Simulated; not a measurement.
input.yaml

```yaml
crystal:
  lattice:
    - [0.0, 2.4625118563, 2.4625118563]
    - [2.4625118563, 0.0, 2.4625118563]
    - [2.4625118563, 2.4625118563, 0.0]
  atoms:
    - { symbol: "Y", position: [0.0, 0.0, 0.0] }
hamiltonian:
  xc: rpbe
  pseudopotentials:
    kind: paw
    paw:
      "Y": "pseudopotentials/Y.paw"
basis:
  ecutwfc: 420
  fft_grid_basis: typed
kpoints:
  mp_grid: { grid: [12, 12, 12], shift: [0, 0, 0] }
magnetization:
  spin_polarized: false
scf:
  occupations: { method: fermi_dirac, width: 0.1 }
  lower_state_search: "off"
output:
  stress: true
  write_density: true
  write_potential: true
  elf: true
  volumetric_format: npy
```

and its output:

```
Engine: dft, x86_64-unknown-linux-gnu
Pseudopotentials: kind: paw
Pseudopotential: Y, paw, valence charge 11, recommended cutoff 420 eV (normal) 
Functional definition: RPBE
  parameter kappa = 0.804
  parameter beta = 0.06672455060314922
  exchange = rpbe_x(kappa = kappa, mu = beta*pi^2/3)
  correlation = pbe_c(beta = beta)
Crystal: 1 atoms, lattice volume = 29.865 Å³
Basis set: ecut = 420 eV, 561 PW (Γ)
Bands: 10, of which v1, the nominal top of the filled ones, is band 6 counted from 1 (5 counted from 0)
Symmetry: 48 space group operations
Space group: Fm-3m (ITA 225), of the structure as read, at distance tolerance 3.1e-5 Å
k-points: 72 of 1728
Non-local potential: Y, projectors of the file, l = 0: 3, l = 1: 2, l = 2: 2, l = 3: 1
PAW form: soft (Blöchl's): semilocal exchange-correlation on the pseudo side does not see the compensation charge
PAW frozen core: Y, regenerated for the run's functional, and the local potential with it (the file was generated under x = pbe(κ = 0.804, μ = 0.2195149727645171), c = pbe(β = 0.06672455060314922))
PAW one-centre angular grid: Y, 590 points (default); XC on 64 Gauss nodes
Initial density: superposition of atomic densities (neutral atoms: chi_scale 0, normalization atom), corrected by the library's trained network
Initial wavefunctions: pseudopotential atomic-orbital guess
Functional: x = rpbe, c = pbe(β = 0.06672455060314922)
SCF iter   1: F=—  HF=-3855.394992 eV  |F-HF|=—  |Δ(HF+E_count)|=         —  Δρ=1.89e-3  dr2=4.18e-4  ethr=1.77e-3  ⟨swp⟩=5.0  Hψ=4076  notcnv=0
SCF iter   2: F=—  HF=-3855.395251 eV  |F-HF|=—  |Δ(HF+E_count)|=   2.59e-4  Δρ=1.14e-3  dr2=1.72e-4  ethr=3.80e-6  ⟨swp⟩=2.2  Hψ=1644  notcnv=0
SCF iter   3: F=—  HF=-3855.395360 eV  |F-HF|=—  |Δ(HF+E_count)|=   1.09e-4  Δρ=2.49e-4  dr2=1.62e-5  ethr=1.57e-6  ⟨swp⟩=3.0  Hψ=1223  notcnv=0
SCF iter   4: F=—  HF=-3855.395354 eV  |F-HF|=—  |Δ(HF+E_count)|=   6.16e-6  Δρ=8.73e-5  dr2=1.25e-6  ethr=1.47e-7  ⟨swp⟩=2.6  Hψ=1123  notcnv=0
SCF iter   5: F=—  HF=-3855.395354 eV  |F-HF|=—  |Δ(HF+E_count)|=   2.61e-7  Δρ=2.47e-5  dr2=1.63e-7  ethr=1.14e-8  ⟨swp⟩=2.0  Hψ=1133  notcnv=0
SCF iter   6: F=-3855.395354 eV  HF=-3855.395354 eV  |F-HF|=8.39e-9  |Δ(HF+E_count)|=   5.82e-8  Δρ=7.58e-6  dr2=1.34e-8  ethr=9.09e-10  ⟨swp⟩=6.9  Hψ=3198  notcnv=0
SCF 1 converged in 6 iterations: F = -3855.395354 eV  dr2 = 1.34e-8
SCF converged after 6 iterations
Free energy (F): -3855.395354 eV
Harris-Foulkes:  -3855.395354 eV  (|F-HF|=8.39e-9)
Internal energy: -3855.347040 eV  (E = F + TS)
E sigma→0 (E₀):  -3855.371197 eV
Entropy (-TS):   -0.048314 eV (-48.314 meV/atom)
Fermi energy:    10.597057 eV
--- Per-component energies (eV) ---
  E_band       = -106.735957
  E_kinetic    = 306.551596
  E_local      = -578.473551  (includes V_loc(G=0)·N_el)
  E_nonlocal   = 49.597065
  E_hartree    = 183.871375
  E_xc         = -174.065354
  E_vxc        = -199.545730  (∫ρ·V_xc dr)
  E_paw        = -2831.748289  (= ΣΔE_a)
  E_vpaw       = -52.605354  (= ΣTr[D̂ρ^β])
  E_aug_tail   = 0.000003  (compensation charges beyond the density's cutoff)
  E_ewald      = -811.007973
  E_core_change = -0.071913  (= ΣΔE_core)
  E_smearing   = -0.048314  (= −TS)
  E_closure    = -0.000000  (closes the sum)
  Σ components = -3855.395354   (vs F -3855.395354, Δ=0.00e0)
--- Stress (GPa, compression-positive) ---
        5.576826      -0.000000      -0.000000
       -0.000000       5.576826      -0.000000
        0.000000      -0.000000       5.576826
  P = ⅓ Tr σ = 5.5768 GPa (55.768 kbar)
--- Band table (eV; the first three rows and the last of 72) ---
  k-point 0: bands = ["-31.8761", "-11.5179", "-11.5179", "-11.5179", "5.7823", "12.4955", "12.4955", "12.4955", "14.7260", "14.7260"]
  k-point 1: bands = ["-31.8698", "-11.5713", "-11.5245", "-11.5245", "5.9703", "12.2805", "12.5838", "12.5838", "14.6225", "14.6225"]
  k-point 2: bands = ["-31.8526", "-11.7143", "-11.5423", "-11.5423", "6.4965", "11.8029", "12.7590", "12.7590", "14.4797", "14.4797"]
  k-point 71: bands = ["-31.7502", "-12.0033", "-12.0033", "-11.7940", "9.7338", "10.9020", "10.9020", "13.4676", "16.8060", "18.7201"]
```

Run time: the RPBE equation of state behind this took 0.68 s (wall time) on 2 threads of Intel Xeon 6975P-C (Granite Rapids). The host was shared, and the program was a development build.
